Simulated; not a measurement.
Theory: DFT PBE, scalar-relativistic, plane waves, PAW, and for the lanthanide a 4f-in-core norm-conserving potential. All cells share a 770 eV cutoff and Γ-centred k meshes spaced about 0.3 Å⁻¹ or finer (0.25 for metals, 2π included). No spin polarisation.

Temperature and zero-point effects are left out.

Two forms of ErB4O were relaxed alike.

1. Space group R3m (No. 160), trigonal, a = 3.441 Å, c = 20.456 Å. Around Er lie 3 O at 2.12 Å and 7 B at 2.94–2.95 Å; around B on a site of symmetry m lie 6 B at 1.72–1.81 Å and 2 Er at 2.94 Å; around B on a site of symmetry 3m lie 6 B at 1.81 Å and 1 Er at 2.95 Å; O has 3 Er at 2.12 Å.

2. Space group F222 (No. 22), orthorhombic, a = 5.451 Å, b = 6.191 Å, c = 9.531 Å. Er is surrounded by 4 B at 2.55 Å, 4 B at 2.84 Å and 4 O at 3.15 Å; around B on its first site lie 1 O at 1.36 Å, 2 B at 1.62 Å, 2 B at 2.72–2.73 Å and 2 Er at 2.84 Å; B on its second site is surrounded by 2 B at 1.62 Å, 1 B at 1.75 Å and 2 Er at 2.55 Å; O has 2 B at 1.36 Å, 4 B at 2.86 Å and 4 Er at 3.15 Å.

**Question.** Which would you expect to be lower, and how large is the difference?

**Answer.** Cell 1 is lower, by 176 meV/atom. Cell 1 has space group R3m (No. 160), 11.7 Å³/atom and no gap on its mesh; cell 2 has space group F222 (No. 22), 13.4 Å³/atom and no gap. Counting B or Er atoms around O (for each partner element, those within 1.25 times its shortest distance or 1.15 times the sum of covalent radii, where it is the nearest in units of that sum or under 1.3; a plus sign parts groups by distance over the sum of covalent radii), cell 1 has O 3 and cell 2 has O 2+4. Cell 1 holds B–B nets (shortest 1.72 Å); cell 2 holds B–B units of three or more atoms (shortest 1.62 Å). Both come from trial cells of a structure search.

No dispersion correction is applied, so the spacing and binding between layers, chains or molecules are poorly described (R3m), and this can change margins and order among such cells. Cells relaxed within their symmetry can be saddle points.

The lanthanide is trivalent by construction, without f bands, f moments or other valences.

Time and hardware: of two of the runs behind this (PBE cell relaxation; inputs of 6 atoms), the shorter needed 3.4 min of wall time and the longer 12 min, on one thread of Intel Xeon Platinum 8259CL (Skylake/Cascade Lake). Launch command: `dft run input.yaml --threads 1 --pin off --max-ram 2816MiB --backend cpu --events-out ev --progress --plain --runs-dir out`. The hosts were shared, and the program was a development build.
